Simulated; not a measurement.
Two states of TiS

```
Ti S
1.0
     1.70819    2.95867    0.00000
    -1.70819    2.95867    0.00000
     0.00000    0.00000   11.83460
Ti S
4 4
Cartesian
  0.0000 0.0000 0.0000
  0.0000 0.0000 5.9173
  0.0000 0.0000 2.9586
  0.0000 0.0000 8.8759
  -0.0002 1.9725 1.4793
  -0.0002 1.9725 7.3966
  -0.0002 3.9448 4.4380
  -0.0002 3.9448 10.3553
```

Level: r2SCAN; 500 eV; 8×8×2 Γ-centred mesh; fermi-dirac occupations (width 0.1 eV); the program, fixed geometry.

State A: no moments (collinear spin). State B: Ti1 down, Ti2 down, Ti3 down, Ti4 down (collinear spin).

Compare the two self-consistent states.

They are level within 1 meV an atom.

```json
{"state": "A", "free energy (meV/atom)": "0.0", "largest moment in a small sphere (μB)": "0.00", "net moment (μB/cell)": "0.00", "gap on mesh (eV)": "metal", "pressure (GPa)": "2.4", "largest force (eV/Å)": "0.00"}
{"state": "B", "free energy (meV/atom)": "0.0", "largest moment in a small sphere (μB)": "0.32", "net moment (μB/cell)": "1.77", "gap on mesh (eV)": "metal", "pressure (GPa)": "3.3", "largest force (eV/Å)": "0.00"}
```

Origin: a known structure type with other elements, at an estimated volume, so it need not be a known compound.

Run times: of two timed runs behind this (inputs of 8 atoms), the shorter took 6.7 min of wall time and the longer 9.5 min, on one thread (processor not recorded). The program was a development build.
